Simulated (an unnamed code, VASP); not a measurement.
**W3C4: VASP beside the unnamed code**

```
C W
1.0
     1.46024    2.52922    0.00000
    -2.92049    0.00000    0.00000
     0.00000    0.00000   28.58286
C W
4 3
Direct
  0.66667 0.33333 0.20992
  0.66667 0.33333 0.30138
  0.66667 0.33333 0.39966
  0.66667 0.33333 0.49721
  0.00000 0.00000 0.24820
  0.00000 0.00000 0.34988
  0.00000 0.00000 0.44928
```

Alike in both runs: task single point; functional PBE; k mesh 15 × 15 × 1; occupations methfessel-paxton of order 1, width 0.1 eV; no spin polarisation.

|  | VASP | unnamed code |
| --- | --- | --- |
| version | VASP 6.6.1 | unnamed code |
| potentials or method | VASP PAW PBE potentials, release 64 (C, W_sv) | scalar-relativistic, plane waves, PAW |
| plane-wave cutoff (eV) | 520 | 420 |
| valence electrons in the cell | 58 | 58 |

```tsv
	VASP	unnamed code	unnamed code less VASP
gap on the k mesh at the Fermi level (eV)	none	none	-
rms of the force components (eV/Å)	1.464	1.470	+0.0059
```

A gap of «none» marks a metal or a gap that the smearing closes. The unnamed code warned: «xc_potential_rough_in_thin_density».

The runs have no spin-orbit coupling, so splittings on W are missing.

How long it took:

|  | VASP | unnamed code |
| --- | --- | --- |
| wall time | not given | 6.4 s |
| run on | 1 core | 4 threads |
| processor | AMD EPYC 9R14 (Zen 4) | Intel Xeon 6975P-C (Granite Rapids) |
| launch command | `mpirun -np 1 vasp_std > vasp.out` | `dft run input.yaml --threads 4 --pin off --max-ram 10240MiB --backend cpu --events-out ev --progress --plain --runs-dir out` |

Each time is that of a single run on a host shared with other jobs, which can slow it. A run may also have computed things that aren't shown. The unnamed code was a development build.
